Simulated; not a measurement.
These are results of an electronic-structure code, DFT PBE, scalar-relativistic, plane waves, PAW, not measurements. Settings: cutoff 420 eV, Γ-centred meshes spaced at most about 0.3 Å⁻¹, and about 0.25 Å⁻¹ or finer for metals (2π included), Gaussian smearing. Collinear spin in cells that started with moments and kept them past the coarse steps, no spin elsewhere.

All energies are static (0 K, no zero-point motion).

Two relaxed structures of Al₃CrN₄:

A. (site moments Cr 2.3 μB)

Space group P4/mmm (No. 123). a = 2.902 Å, b = 2.902 Å, c = 8.196 Å, α = 90.00°, β = 90.00°, γ = 90.00°
| atom | site | symmetry | x | y | z |
| --- | --- | --- | --- | --- | --- |
| Al | 1a | 4/mmm | 0.0000 | 0.0000 | 0.0000 |
| Al | 2h | 4mm | 0.5000 | 0.5000 | 0.2490 |
| Cr | 1b | 4/mmm | 0.0000 | 0.0000 | 0.5000 |
| N | 2g | 4mm | 0.0000 | 0.0000 | 0.2463 |
| N | 1d | 4/mmm | 0.5000 | 0.5000 | 0.5000 |
| N | 1c | 4/mmm | 0.5000 | 0.5000 | 0.0000 |

B. (site moments Cr 2.2 μB)

Space group P-43m (No. 215). a = 4.436 Å, b = 4.436 Å, c = 4.436 Å, α = 90.00°, β = 90.00°, γ = 90.00°
```tsv
atom	site	symmetry	x	y	z
Al	3c	-42.m	0.0000	0.5000	0.5000
Cr	1a	-43m	0.0000	0.0000	0.0000
N	4e	.3m	0.2543	0.2543	0.7457
```

**Question.** Which form is favoured at zero pressure, and by what margin per atom?

**Answer.** A is lower, by 16 meV/atom. A has Al and Cr ordered on rock salt sites, space group P4/mmm (No. 123), 8.6 Å³/atom and no gap on its mesh; B has Al and Cr ordered on zinc blende sites, space group P-43m (No. 215), 10.9 Å³/atom and no gap. Counting N atoms around Al and Cr (those within 1.25 times the shortest such distance or 1.15 times the sum of covalent radii), A has Al 6, Cr 6 and B has Al 4, Cr 4. The denser one is the lower, and pressure would at first widen the difference. Both come from invented guesses.

The magnetic state reached may not be the lowest. Cells relaxed within their symmetry can be saddle points. Some structure types and database cells were kept out of the candidates from the start, so a known form may be missing.

The small preference for A reflects two opposing site preferences. Trivalent Cr is d³, and octahedral coordination half-fills its t2g shell, giving a large crystal-field stabilisation. In tetrahedral coordination the smaller splitting leaves one electron in the upper t2 set. Al has no such d-electron preference and in its own nitride favours fourfold coordination, so the Al-rich composition probably offsets much of what Cr gains.

The missing gap has a natural origin in B, where the t2 set is partly filled and cubic symmetry preserves its degeneracy; a Jahn-Teller distortion could lower its energy. In A a half-filled t2g shell would be expected to favour a gap. Its absence probably reflects direct t2g overlap within the Cr sheets, with all Cr moments parallel in this one-Cr cell, together with the functional's weak d-level splitting. Metallic behaviour of the real compound therefore doesn't follow. Nor does the order of A and B settle the contest between octahedral and tetrahedral nitrides, since wurtzite-derived order, the natural tetrahedral competitor at high Al content, is not compared.

Timing: of two of the runs behind this (PBE cell relaxation; inputs of 8 atoms), the shorter needed 84 s of wall time and the longer 3 min, on one thread of Intel Xeon Platinum 8259CL (Skylake/Cascade Lake). Launch command: `dft run input.yaml --threads 1 --pin off --max-ram 2560MiB --backend cpu --events-out ev --progress --plain --runs-dir out`. The hosts were shared, so the times are rough. The program was a development build.
